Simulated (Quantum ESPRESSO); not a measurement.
TePt:

```
Pt Te
1.0
     0.00000    3.24504    3.24504
     3.24504    0.00000    3.24504
     3.24504    3.24504    0.00000
Pt Te
1 1
Direct
  0.00000 0.00000 0.00000
  0.25000 0.25000 0.25000
```

Measurements of this composition are mostly on another form, of space group No. 166.

- Program: Quantum ESPRESSO 7.5
- Task: single point
- Functional: PBE
- Potentials or basis: SSSP 1.3 efficiency PBE
- Cutoff: 748 eV
- Density cutoff: 5987 eV
- k mesh: 7 × 7 × 7
- Occupations: fermi-dirac, width 0.05 eV
- Spin: no spin polarisation

On this cell: pressure -10.1 GPa; largest force zero by symmetry; band gap on the k mesh none (metal or under the smearing width).

The same run follows on a disturbed copy (atoms moved at random, drawn with an rms of 0.05 Å):

```
Pt Te
1.0
     0.00000    3.24504    3.24504
     3.24504    0.00000    3.24504
     3.24504    3.24504    0.00000
Pt Te
1 1
Direct
  0.00229 0.99971 0.00136
  0.24320 0.24260 0.26485
```

Task: What does the disturbed cell give?

Result: The energy (extrapolated to zero smearing) moves by +2.3 meV/atom; pressure -10.0 GPa; largest force 0.158 eV/Å; band gap on the k mesh none (metal or under the smearing width).

Forces in eV/Å, atoms in the order of the input:
```
Pt   0.061  0.047 -0.138
Te  -0.061 -0.047  0.138
```

Stress tensor (GPa, compression positive):
```
-10.00   0.07  -0.05
  0.07 -10.00  -0.05
 -0.05  -0.05 -10.02
```

Timing: of two timed runs behind this (PBE single point; inputs of 2 atoms), the shorter took 43 s of wall time and the longer 4 min, on one thread of Arm Neoverse V1. Launch command of the longer: `OMP_NUM_THREADS=1 pw.x -in pw.in > pw.out`. The hosts were shared with other jobs.
